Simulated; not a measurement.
# C started on an O site in spinel ZnGa2O4, 56 atoms, charge −1 (first site at 0.489, 0.489, 0.261 in fractions of the cell)

All numbers come from an electronic-structure code (PAW, plane waves, no spin–orbit coupling) at the single k point (¼, ¼, ¼) without its symmetry partners. The atoms were relaxed with PBEsol in a fixed cell; other functionals are single points on those atoms unless said otherwise. The valence top and gap of the host come from its small cell on a dense mesh, with the band extrema sought between the mesh points, lined up by the mean potential, PBEsol gap 2.50 eV, HSE06 gap 4.36 eV, r²SCAN gap 3.20 eV. The charge correction uses an assumed dielectric constant of 10.4.

Relaxed structure:

```
CELL_PARAMETERS angstrom
8.34002 0.00000 0.00000
0.00000 8.34002 0.00000
0.00000 0.00000 8.34002
ATOMIC_POSITIONS crystal
Zn 0.87471 0.37586 0.37455
Zn 0.37568 0.87527 0.37453
Zn 0.37607 0.37644 0.87277
Zn 0.12153 0.12179 0.12246
Zn 0.87466 0.87481 0.87636
Zn 0.62352 0.62333 0.12623
Zn 0.62487 0.12428 0.62562
Zn 0.12380 0.62528 0.62583
Ga 0.50033 0.00073 0.99872
Ga 0.74817 0.25247 0.00029
Ga 0.74989 0.00136 0.24992
Ga 0.00035 0.50060 0.99861
Ga 0.25241 0.74829 0.00051
Ga 0.99970 0.00009 0.50020
Ga 0.50096 0.50225 0.49508
Ga 0.24868 0.24881 0.50206
Ga 0.25131 0.49263 0.24959
Ga 0.49260 0.25194 0.24913
Ga 0.75020 0.75045 0.49849
Ga 0.24926 0.99895 0.75057
Ga 0.75163 0.50114 0.74878
Ga 0.00116 0.75014 0.25002
Ga 0.99887 0.24952 0.75051
Ga 0.50116 0.75203 0.74906
O 0.51064 0.01345 0.23731
O 0.73929 0.23897 0.23806
O 0.51083 0.23615 0.00611
O 0.73940 0.01261 0.01132
O 0.01309 0.51084 0.23744
O 0.23877 0.73955 0.23825
O 0.01239 0.73959 0.01141
O 0.23599 0.51099 0.00642
O 0.01038 0.01068 0.73988
O 0.23687 0.23699 0.74116
O 0.00845 0.23711 0.51312
O 0.23682 0.00880 0.51313
O 0.25099 0.25118 0.26440
O 0.48441 0.25285 0.49265
O 0.25204 0.48447 0.49316
O 0.51177 0.51218 0.73406
O 0.74015 0.74030 0.73923
O 0.51361 0.74868 0.51625
O 0.74799 0.51396 0.51599
O 0.76539 0.76559 0.25986
O 0.98855 0.98887 0.26171
O 0.98953 0.76244 0.48898
O 0.76204 0.98983 0.48890
O 0.76079 0.26121 0.76146
O 0.99010 0.48784 0.76164
O 0.98710 0.26079 0.98849
O 0.76448 0.49086 0.98453
O 0.26095 0.76101 0.76163
O 0.48762 0.99046 0.76163
O 0.49076 0.76469 0.98473
O 0.26050 0.98729 0.98857
C 0.49448 0.49509 0.26210
```

Chemical potentials μ are those of reference phases of the elements at zero temperature by the same functional (the usual solids, diamond for C, grey Sn, and the molecules H2, N2, O2, F2, Cl2, Br2 and S8).

```
functional  E(defect) − E(host) − Σ nμ + q·E_VBM (eV)  monopole (eV)  alignment (eV)  formation energy at E_F = VBM (eV)  moment (μB)              wall time, shared host
    PBEsol                                       9.88           0.24            0.00                               10.12          1.0  7.1 s on NVIDIA GB200 (relaxation)
```

(1) Estimate the formation energy and moment that HSE06 gives on these atoms.

(2) How does the monopole term follow by hand for this cubic cell?

HSE06 one-electron levels near the gap (the ten most localised at most), from the host's valence top, not corrected for the charge's images:

| level (eV) | spin | filling | atoms sharing it | element of the atom with most weight |
| --- | --- | --- | --- | --- |
| -0.29 | down | 1.00 | 24.6 | spread |
| -0.19 | up | 1.00 | 21.1 | spread |
| -0.18 | down | 1.00 | 21.6 | spread |
| -0.10 | up | 1.00 | 25.1 | spread |
| 1.30 | up | 1.00 | 4.3 | C |
| 1.50 | up | 1.00 | 4.7 | C |
| 1.64 | up | 1.00 | 4.5 | C |
| 1.74 | down | 1.00 | 4.7 | C |
| 1.88 | down | 1.00 | 4.5 | C |
| 3.83 | down | 0.00 | 4.1 | C |

r²SCAN one-electron levels near the gap (the ten most localised at most), from the host's valence top, not corrected for the charge's images:

```
level (eV)  spin  filling  atoms sharing it  element of the atom with most weight
     -0.26  down     1.00              26.2                                spread
     -0.21    up     1.00              24.7                                spread
     -0.18    up     1.00              21.1                                spread
     -0.17  down     1.00              21.4                                spread
      1.08    up     1.00               4.8                                     C
      1.33    up     1.00               4.9                                     C
      1.47    up     1.00               5.0                                     C
      1.50  down     1.00               5.0                                     C
      1.64  down     1.00               5.0                                     C
      2.75  down     0.00               4.4                                     C
```

All elements are taken at their own reference at once; growth conditions shift these energies, within the limits that competing phases set.

One k point and a cell of this size can leave errors of several tenths of an eV in such numbers.

Results:

(1) 11.48 eV at E_F = VBM (11.24 eV before the monopole term 0.24 eV and the alignment 0.00 eV), moment 1.0 μB. r²SCAN gives 10.47 eV.

(2) q²·α·e²/(4πε₀)/(2εL) with the Madelung constant α = 2.837 and e²/4πε₀ = 14.40 eV·Å: 1 × 2.837 × 14.40 / (2 × 10.4 × 8.340) = 0.24 eV.
